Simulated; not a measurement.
## Course of a relaxation: AlClF2

A trial structure of AlClF2 was built thus: random cell by space group and Wyckoff sites (Fmmm, No. 69). Its size is a rough estimate.

```yaml
crystal:
  lattice:
    - [0.00000, 3.74687, 3.93437]
    - [2.20983, 0.00000, 3.93437]
    - [2.20983, 3.74687, 0.00000]
  atoms:
    - { symbol: Al, position: [0.00000, 0.00000, 0.00000] }
    - { symbol: Cl, position: [0.50000, 0.50000, 0.50000] }
    - { symbol: F, position: [0.33983, 0.66017, 0.33983] }
    - { symbol: F, position: [0.66017, 0.33983, 0.66017] }
```

These are results of an electronic-structure code, DFT PBE, scalar-relativistic, plane waves, PAW, not measurements. Cutoff 420 eV, Gaussian smearing, Γ-centred meshes. Cell and atoms relax first on a coarse mesh and then on a converged one. In between, the cell is made exact in the group found at 0.06 Å. The steps can't lower the symmetry of their start. No spin polarisation in the relaxation; trial moments died out in a coarse test.

Steps on the 6×6×6 mesh (4 atoms, 28 steps). The free energy counts from the last step; some steps are skipped; the plane-wave basis is renewed at times, which shifts energy and pressure.

| step | ΔF (meV/atom) | V (Å³/atom) | P (GPa) | largest force component (eV/Å) |
| --- | --- | --- | --- | --- |
| 1 | 7033.8 | 16.29 | 119.51 | 51.790 |
| 3 | 2568.9 | 19.41 | 27.10 | 9.623 |
| 5 | 1836.5 | 20.59 | 3.11 | 2.213 |
| 7 | 1237.7 | 18.14 | 4.82 | 5.724 |
| 9 | 435.9 | 16.79 | 9.13 | 0.678 |
| 11 | 173.5 | 15.98 | 1.40 | 0.355 |
| 13 | 115.5 | 14.72 | 1.00 | 0.134 |
| 16 | 56.8 | 14.92 | 4.33 | 0.106 |
| 18 | 19.8 | 16.11 | 0.54 | 0.095 |
| 20 | 18.3 | 16.51 | -0.04 | 0.002 |
| 22 | 4.7 | 17.09 | 0.38 | 0.039 |
| 24 | 5.3 | 17.65 | 0.00 | 0.000 |
| 26 | 1.0 | 17.95 | 0.14 | 0.029 |
| 28 | 0.0 | 18.15 | 0.07 | 0.010 |

The relaxed structure, after a last relaxation on the converged mesh:

```xyz
4
Lattice="-1.8424 1.8424 5.4597 1.8424 -1.8424 5.4597 1.8424 1.8424 -5.4597" Properties=species:S:1:pos:R:3 pbc="T T T"
Al    0.0000    0.0000    0.0000
Cl    0.0000    0.0000    5.4597
F     0.0000    0.0000    1.6411
F     0.0000    0.0000    9.2783
```

The symmetry goes from Fmmm (No. 69) to I4/mmm (No. 139). The volume per atom grows by 13.8 %, from 16.3 to 18.5 Å³. The shortest distance goes from 1.20 Å (Cl–F) to 1.64 Å (Al–F). The energy falls by about 7.0 eV/atom (the start's value is from the coarse mesh). The end is written in a standard setting, so origin, axes and order of atoms can differ from the start's. Around Al lie 2 F at 1.64 Å and 4 Cl at 2.61 Å; around Cl lie 4 Al at 2.61 Å and 8 F at 3.08 Å; F is surrounded by 1 Al at 1.64 Å and 4 Cl at 3.08 Å.

```
Volume per atom                             : 18.5 Å³
Density                                     : 2.2 g/cm³
Energy over the elements                    : −2.336 eV/atom
Gap on the 10×10×10 mesh of the 4-atom cell : 3.93 eV
```

Energies over the elements count from the elements' standard structures at the same level (Cl₂, F₂ as molecules), with no fitted energy shifts.

The last run used Gaussian smearing of 0.02 eV. No dispersion correction is applied, so the spacing and binding between layers, chains or molecules are poorly described. Kohn–Sham gaps at this level usually fall short of measured ones. Symmetry constrained the relaxation, so the result can be a saddle point. In all, the 3 runs took 2.5 min on 1 thread of Arm Neoverse V2 (shared host). Another cell of AlClF2 relaxed alike, in P6_3/mmc, lies 18 meV/atom lower, so this cell isn't the stable form at this level.
